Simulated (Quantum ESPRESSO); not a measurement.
Set up this calculation in Quantum ESPRESSO 7.5, as the native input.

| Quantity | Value |
| --- | --- |
| Task | single point |
| Functional | PBE |
| Potentials or basis | SSSP 1.3 efficiency PBE |
| Cutoff | 816 eV |
| Density cutoff | 6531 eV |
| k mesh | 11 × 11 × 11 |
| Occupations | fermi-dirac, width 0.05 eV |
| Spin | collinear spin, ferromagnetic start |
| Starting moments | [3.0, 0.0] μB |
| Mixing beta | 0.3 |
| Most SCF iterations | 120 |
| SCF threshold | 4e-10 Ry |

CrN:

```xyz
2
Lattice="2.5087 0.0000 0.0000 0.0000 2.5087 0.0000 0.0000 0.0000 2.5087" Properties=species:S:1:pos:R:3 pbc="T T T"
Cr    1.2522    1.2593    1.2466
N     0.0333    0.0138    0.0035
```

The cell was built by a generator and needn't be a form met in nature.

The cell isn't the ideal one: atoms moved at random, drawn with an rms of 0.05 Å.

One way to write it, as run:

pw.in

```
&CONTROL
  calculation = 'scf'
  prefix = 'pwscf'
  outdir = './tmp'
  pseudo_dir = './pseudo'
  tprnfor = .true.
  tstress = .true.
  disk_io = 'nowf'
/
&SYSTEM
  ibrav = 0
  nat = 2
  ntyp = 2
  ecutwfc = 60
  ecutrho = 480
  nbnd = 19
  occupations = 'smearing'
  smearing = 'fd'
  degauss = 0.00367493
  nspin = 2
  starting_magnetization(1) = 0.2143
  starting_magnetization(2) = 0
/
&ELECTRONS
  conv_thr = 4d-10
  electron_maxstep = 120
  mixing_beta = 0.3
/
ATOMIC_SPECIES
Cr    51.9961 cr_pbe_v1.5.uspp.F.UPF
N     14.0070 N.pbe-n-radius_5.UPF
CELL_PARAMETERS angstrom
   2.5086900000    0.0000000000    0.0000000000
   0.0000000000    2.5086900000    0.0000000000
   0.0000000000    0.0000000000    2.5086900000
ATOMIC_POSITIONS crystal
Cr     0.4991380000    0.5019560000    0.4969260000
N      0.0132660000    0.0054930000    0.0013960000
K_POINTS automatic
11 11 11 0 0 0
```

Potentials or basis: SSSP 1.3 efficiency PBE.

Launch:

```bash
$ OMP_NUM_THREADS=1 pw.x -in pw.in > pw.out
```

Results of the run:

| Item | Value |
| --- | --- |
| Pressure | -0.4 GPa |
| Largest force | 0.021 eV/Å |
| Band gap on the k mesh | none (metal or under the smearing width) |
| Net moment | 0.88 μB per cell |
| Absolute moment | 1.16 μB per cell |
| Site moments | Cr +0.89; N -0.13 μB |
| Valence electrons inside the program's atomic spheres | Cr 11.42; N 4.67 |

Caveat: a cell with one magnetic atom can't hold antiferromagnetic order, which such compounds often take.

Wall time 5.9 min on 1 thread of Arm Neoverse V1, with other jobs on the host, peak memory 0.43 GiB.
